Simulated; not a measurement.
Method: DFT PBE, scalar-relativistic, plane waves, PAW. All cells share a 420 eV cutoff and Γ-centred k meshes spaced at most about 0.3 Å⁻¹ (about 0.25 or finer for metals, 2π included). No spin polarisation.

Each guess is relaxed in cell and atoms at zero pressure, on a coarse mesh first where it starts far from rest and then on a converged one. The steps can't lower the symmetry of the start, but it can rise. Energies are static (0 K, no zero-point motion).

Two unrelaxed guesses for Al₂B₂As:

Guess 1.

```
CELL_PARAMETERS angstrom
3.75988 0.00000 0.00000
-1.87994 3.25615 0.00000
0.00000 0.00000 5.74319
ATOMIC_POSITIONS crystal
Al 0.33333 0.66667 0.72474
Al 0.33333 0.66667 0.27526
B 0.66667 0.33333 0.25994
B 0.66667 0.33333 0.74006
As 0.33333 0.66667 0.00000
```

Guess 2.

```
CELL_PARAMETERS angstrom
4.18105 0.00000 0.00000
-2.09053 3.62090 0.00000
0.00000 0.00000 4.52312
ATOMIC_POSITIONS crystal
Al 0.33333 0.66667 0.46800
Al 0.66667 0.33333 0.53200
B 0.33333 0.66667 0.12320
B 0.66667 0.33333 0.87680
As 0.00000 0.00000 0.00000
```

Task: Do they relax into the same structure? If not, which is lower?

Result: No. Guess 2 ends lower, by 273 meV/atom. Guess 1: P-6m2 at 14.1 Å³/atom → P-6m2 at 14.4 Å³/atom; Guess 2: P-3m1 at 13.7 Å³/atom → P-3m1 at 13.3 Å³/atom. Counting As or B atoms around Al (for each partner element, those within 1.25 times its shortest distance or 1.15 times the sum of covalent radii, where it is the nearest in units of that sum or under 1.3), the end of guess 1 has Al 4 and the end of guess 2 has Al 7. End of guess 1. Conventional cell: a = 3.229 Å, c = 7.969 Å. Al has 3 B at 2.28 Å, 1 Al at 2.64 Å and 1 As at 2.66 Å; B has 3 Al at 2.28 Å, 3 As at 2.31 Å and 1 B at 2.71 Å; around As lie 6 B at 2.31 Å and 2 Al at 2.66 Å. End of guess 2. Conventional cell: a = 3.633 Å, c = 5.811 Å. Around Al lie 4 B at 2.18–2.29 Å, 3 Al at 2.70 Å and 3 As at 2.94 Å; B has 4 Al at 2.18–2.29 Å and 3 As at 2.56 Å; around As lie 6 B at 2.56 Å and 6 Al at 2.94 Å.

Cells without such a test can be saddle points. Shaken at random and relaxed again, the end of guess 2 falls into a cell with space group Cm (No. 8), 141 meV/atom lower, so it is a saddle point or a shallow minimum. Neither end is the lowest form computed: that has space group Cmmm (No. 65) and lies 208 meV/atom below the better end. Even the lowest of the cells shown lies +0.46 eV/atom against the elements. Some types were kept out of the candidates beforehand, so the set may lack a known form.
